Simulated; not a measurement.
Level of theory: DFT PBE, scalar-relativistic, plane waves, PAW. All cells share a 420 eV cutoff and Γ-centred k meshes spaced at most about 0.3 Å⁻¹ (about 0.25 or finer for metals, 2π included). No spin polarisation.

These are static total energies at zero pressure.

Question: Order these relaxed structures of Ta3AlN4 by energy, lowest first, with the energy over the lowest of them.
A.

```xyz
8
Lattice="4.3805 0.0000 0.0000 0.0000 4.3805 0.0000 0.0000 0.0000 4.3805" Properties=species:S:1:pos:R:3 pbc="T T T"
Ta    0.0000    0.0000    2.1902
Ta    2.1902    0.0000    0.0000
Ta    0.0000    2.1902    0.0000
Al    2.1902    2.1902    2.1902
N     2.1902    2.1902    0.0000
N     0.0000    2.1902    2.1902
N     2.1902    0.0000    2.1902
N     0.0000    0.0000    0.0000
```

B.

```xyz
8
Lattice="3.1705 -4.3438 0.0000 3.1705 4.3438 0.0000 0.0000 0.0000 2.9782" Properties=species:S:1:pos:R:3 pbc="T T T"
Ta    0.0000    0.0000    0.0000
Ta    1.5853    2.1719    1.4891
Ta    1.5853   -2.1719    1.4891
Al    3.1705    0.0000    0.0000
N     3.1705    2.0265    0.0000
N     3.1705   -2.0265    0.0000
N     1.7876    0.0000    1.4891
N     4.5535    0.0000    1.4891
```

C.

```xyz
8
Lattice="2.9343 0.0000 0.0000 -1.4672 2.5412 0.0000 0.0000 0.0000 11.2638" Properties=species:S:1:pos:R:3 pbc="T T T"
Ta    0.0000    0.0000    2.7316
Ta    0.0000    0.0000    5.6319
Ta    0.0000    0.0000    8.5321
Al    0.0000    0.0000    0.0000
N     1.4672    0.8471    9.9805
N     1.4672    0.8471    1.2833
N     1.4672    0.8471    4.1831
N     1.4672    0.8471    7.0806
```

D.

```xyz
8
Lattice="2.9108 0.0000 0.0000 -1.4554 2.5208 0.0000 0.0000 0.0000 11.2822" Properties=species:S:1:pos:R:3 pbc="T T T"
Ta    0.0000    0.0000    5.6411
Ta    0.0000    0.0000    2.6818
Ta    0.0000    0.0000    8.6004
Al    0.0000    0.0000    0.0000
N     0.0000    1.6805    1.1769
N     0.0000    1.6805    7.0999
N     1.4554    0.8403    4.1823
N     1.4554    0.8403   10.1053
```

Answer: C (0 meV/atom), D (53 meV/atom), B (86 meV/atom), A (249 meV/atom). Forms: C P-6m2; D P-3m1; B Cmmm; A Pm-3m. Counting N atoms around Al and Ta (those within 1.25 times the shortest such distance or 1.15 times the sum of covalent radii): C has Ta 6, Al 6; D has Ta 6, Al 6; B has Ta 6, Al 6; A has Ta 6, Al 6. All come from invented guesses.

Spin–orbit coupling, which can matter for Ta, is left out. Cells relaxed within their symmetry can be saddle points. Some candidate types were left out of the draw beforehand, so a known form may be missing.
